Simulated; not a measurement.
The elements of this relaxed trial crystal are hidden behind letters.

```
lattice vectors (Å)
   2.9853   -4.2215    0.0000
   2.9853    4.2215    0.0000
   0.0000    0.0000    2.9848
fractional positions
X 0.0000 0.0000 0.5000
Z 0.0000 0.5000 0.0000
Z 0.5000 0.0000 0.0000
Z 0.5000 0.5000 0.5000
Q 0.7577 0.7577 0.0000
Q 0.2423 0.2423 0.0000
Q 0.7539 0.2461 0.5000
Q 0.2461 0.7539 0.5000
```

All numbers below come from DFT PBE, scalar-relativistic, plane waves, PAW. Settings of the last relaxation (8-atom cell): 420 eV, 6×6×10 k points, Gaussian smearing of 0.02 eV, no spin polarisation.

| Quantity | Value |
| --- | --- |
| Space group | Cmmm (No. 65) |
| Conventional cell | a = 5.971 Å, b = 8.443 Å, c = 2.985 Å |
| Volume per atom | 9.40 Å³ |
| Density | 6.45 g/cm³ |
| Energy over the elements | −0.251 eV/atom |
| Gap on the 6×6×10 mesh of the 8-atom cell | 0.76 eV |

Energies are uncorrected and count from the elements' standard states at the same level.

Task: X is a p-block element of period 3, Z is a p-block element of period 4 and Q is a p-block element of period 2. Which elements are they?

Result: X = Al, Z = Ga, Q = N, so the formula is AlGa3N4. Density times volume gives a mean mass of 6.45 × 9.40/1.6605 = 36.5 u per atom, and this set has 36.5 u. Al has 6 N at 2.08 Å; Ga on a site of symmetry 2/m has 6 N at 2.11 Å; around N on a site of symmetry 2mm lie 2 Al at 2.08 Å and 4 Ga at 2.11–2.14 Å; 2 more sites not described. Other sets within the hints have nearly the same mass, so mass alone doesn't settle it; this one was computed.

Kohn–Sham gaps at this level usually fall short of measured ones. Symmetry constrained the relaxation, so the result can be a saddle point. Another cell of AlGa3N4 relaxed alike, in P-4m2, lies 0.41 eV/atom lower, so this cell isn't the stable form at this level.

Wall time of the runs with 8 atoms in the input, where recorded: PBE single point (2 runs), 8 to 34 s each; PBE cell relaxation (3 runs), 41 to 88 s each. They ran on one thread of Intel Xeon Platinum 8259CL (Skylake/Cascade Lake). Launch command: `dft run input.yaml --threads 1 --pin off --max-ram 2560MiB --backend cpu --events-out ev --progress --plain --runs-dir out`. This isn't a like-for-like benchmark. The hosts were shared, and the program was a development build.
